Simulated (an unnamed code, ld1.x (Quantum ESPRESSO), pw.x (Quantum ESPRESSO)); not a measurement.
**From atom to crystal: TM potential for magnesium (Mg)**

```json
{
  "Element": "magnesium (Mg)",
  "Generator": "ld1.x (Quantum ESPRESSO) 7.5",
  "Type": "norm-conserving Troullier–Martins (Kleinman–Bylander form)",
  "Functional": "LDA (PW92)",
  "Relativity": "scalar-relativistic",
  "Frozen core": "[Ne]",
  "Valence charge": "2",
  "Reference configuration": "3s2 3p0",
  "Partial waves": "3p (bound, empty): rc 3.35 bohr; 3s (bound): rc 2.65 bohr",
  "Local potential": "the s channel",
  "Core correction": "Bessel-smoothed model core inside 1.55 bohr"
}
```

Atomic tests: cutoffs needed: 6 Ry and 18 Ry (the cutoffs (Ry, on a coarse ladder) from which the occupation-weighted sum of valence levels, in a spherical-Bessel basis at the reference potential, stays within 10 and 1 mRy of its value at 400 Ry); ghost test: no extra level below or beside the all-electron valence levels (p, s, d, f tested) (spherical-Bessel basis up to 400 Ry, 20 bohr box); largest excitation error: +11 meV (all-electron minus pseudo) for 3s0 3p1, out of 5 test configurations.

Crystal test: diamond Mg in pw.x 7.5, no spin, 8³ k-points, Fermi–Dirac smearing 0.01 Ry, cutoffs 50/200 Ry. The reference is all-electron LAPW (unnamed code) with the same functional, mesh and smearing; V0 and B0 come from Birch–Murnaghan fits to the pressures at five volumes. Errors are pseudo minus all-electron; Δ is the rms difference of the E(V) curves that follow from these fits, minima aligned, over ±6 % about the mean V0. Mesh and smearing are coarse, so the numbers serve the comparison and aren't converged zero-temperature values; the lattice is a test structure that the element need not adopt.

All-electron: a0 = 6.700 Å (V0 = 37.60 Å³/atom), B0 = 12.5 GPa.

**Question.** How far does the potential miss the all-electron equation of state?

**Answer.** mean pressure error (GPa): +0.09; a0 (Å): 6.716; a0 error (%): +0.24; B0 error (%): +0.1; Δ (meV/atom): 0.7. The largest radius (3.35 bohr) exceeds half the bond length (2.74 bohr), so the spheres overlap, which is one possible source of error among others.

| V (Å³/atom) | P all-electron (GPa) | P pseudo (GPa) |
| --- | --- | --- |
| 35.736 | 0.70 | 0.82 |
| 36.677 | 0.33 | 0.43 |
| 37.617 | -0.01 | 0.08 |
| 38.557 | -0.30 | -0.22 |
| 39.498 | -0.55 | -0.48 |

**Question.** At the middle volume, how do free energy and pressure move when the wave cutoff is lowered (ecutrho kept at four times it)?

**Answer.**

```
cutoff (Ry)  shift of F (meV/atom)  shift of P (GPa)
         22                   +1.1             -0.01
         30                   +0.5             -0.01
         40                   +0.0             +0.00
```

The run at the middle volume (29 k-points, 7 iterations) took about 7.9 s on one core of a shared host (AMD EPYC 9R14, 96 threads, 370 GiB, load 29).
